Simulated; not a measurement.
The calculation used DFT PBE, scalar-relativistic, plane waves, PAW. Settings: cutoff 420 eV, Γ-centred meshes spaced at most about 0.3 Å⁻¹, and about 0.25 Å⁻¹ or finer for metals (2π included), Gaussian smearing. No spin polarisation.

These are static total energies at zero pressure.

Two relaxed structures of Rb₄SrSn:

A.

```
CELL_PARAMETERS angstrom
7.92406 0.00000 0.00000
-3.96203 6.86244 0.00000
0.00000 0.00000 6.64154
ATOMIC_POSITIONS crystal
Rb 0.33333 0.66667 0.00000
Rb 0.69063 0.84531 0.50000
Rb 0.15469 0.84531 0.50000
Rb 0.15469 0.30937 0.50000
Sr 0.66667 0.33333 0.00000
Sn 0.00000 0.00000 0.00000
```

B.

```
CELL_PARAMETERS angstrom
6.99509 0.00000 0.00000
-3.49754 6.05792 0.00000
0.00000 0.00000 7.82608
ATOMIC_POSITIONS crystal
Rb 0.33333 0.66667 0.77180
Rb 0.33333 0.66667 0.22820
Rb 0.66667 0.33333 0.77180
Rb 0.66667 0.33333 0.22820
Sr 0.00000 0.00000 0.50000
Sn 0.00000 0.00000 0.00000
```

Task: Which is lower in energy, and by how much?

Result: B is lower, by 105 meV/atom. A has space group P-6m2 (No. 187), 60.2 Å³/atom and no gap on its mesh; B has space group P6/mmm (No. 191), 55.3 Å³/atom and no gap. Counting all near atoms (those within 1.25 times the shortest distance at each site; a plus sign parts nearer from farther groups; a slash parts the counts of unlike sites), A has Rb 8/6+6, Sr 6+12, Sn 6+6 and B has Rb 1+7, Sr 2+12, Sn 2+12. The denser one is the lower, and pressure would at first widen the difference. Even the lower one lies +0.07 eV/atom against the reference forms of the elements (uncorrected), so neither is stable at this level. Both come from invented guesses.

Cells relaxed within their symmetry can be saddle points.
